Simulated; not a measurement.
Computed with an electronic-structure code, DFT PBE, scalar-relativistic, plane waves, PAW. All cells share a 420 eV cutoff and Γ-centred k meshes spaced at most about 0.3 Å⁻¹ (2π included). No spin polarisation.

All energies are static (0 K, no zero-point motion).

Two forms of Ga3BAs4 were relaxed alike.

1.

```yaml
crystal:
  lattice:
    - [3.86999, 0.00000, 0.00000]
    - [0.00000, 3.86999, 0.00000]
    - [0.00000, 0.00000, 11.22045]
  atoms:
    - { symbol: Ga, position: [0.00000, 0.00000, 0.76558] }
    - { symbol: Ga, position: [0.00000, 0.00000, 0.23442] }
    - { symbol: Ga, position: [0.50000, 0.50000, 0.50000] }
    - { symbol: B, position: [0.50000, 0.50000, 0.00000] }
    - { symbol: As, position: [0.50000, 0.00000, 0.10007] }
    - { symbol: As, position: [0.00000, 0.50000, 0.36698] }
    - { symbol: As, position: [0.50000, 0.00000, 0.63302] }
    - { symbol: As, position: [0.00000, 0.50000, 0.89993] }
```

2.

```yaml
crystal:
  lattice:
    - [-2.75870, 2.75870, 5.47556]
    - [2.75870, -2.75870, 5.47556]
    - [2.75870, 2.75870, -5.47556]
  atoms:
    - { symbol: Ga, position: [0.00000, 0.00000, 0.00000] }
    - { symbol: Ga, position: [0.25000, 0.75000, 0.50000] }
    - { symbol: Ga, position: [0.75000, 0.25000, 0.50000] }
    - { symbol: B, position: [0.50000, 0.50000, 0.00000] }
    - { symbol: As, position: [0.60567, 0.60567, 0.44070] }
    - { symbol: As, position: [0.16497, 0.16497, 0.55930] }
    - { symbol: As, position: [0.83503, 0.39433, 0.00000] }
    - { symbol: As, position: [0.39433, 0.83503, 0.00000] }
```

Question: Which form is favoured at zero pressure, and by what margin per atom?

Answer: Cell 2 is lower, by 64 meV/atom. Cell 1 has Ga and B ordered on zinc blende sites, space group P-4m2 (No. 115), 21.0 Å³/atom and a gap of 0.36 eV on its mesh; cell 2 has Ga and B ordered on zinc blende sites, space group I-42m (No. 121), 20.8 Å³/atom and a gap of 0.66 eV. In cell 1, Ga on a site of symmetry 2mm is surrounded by 4 As at 2.44–2.45 Å; around B lie 4 As at 2.24 Å; As on its first site is surrounded by 2 B at 2.24 Å and 2 Ga at 2.45 Å; 2 more sites not described. In cell 2, Ga on a site of symmetry -42m has 4 As at 2.52 Å; B has 4 As at 2.13 Å; As is surrounded by 1 B at 2.13 Å and 3 Ga at 2.46–2.52 Å; 1 more site not described. Both come from invented guesses.

Kohn–Sham gaps at this level usually fall short of measured ones. Cells relaxed within their symmetry can be saddle points.
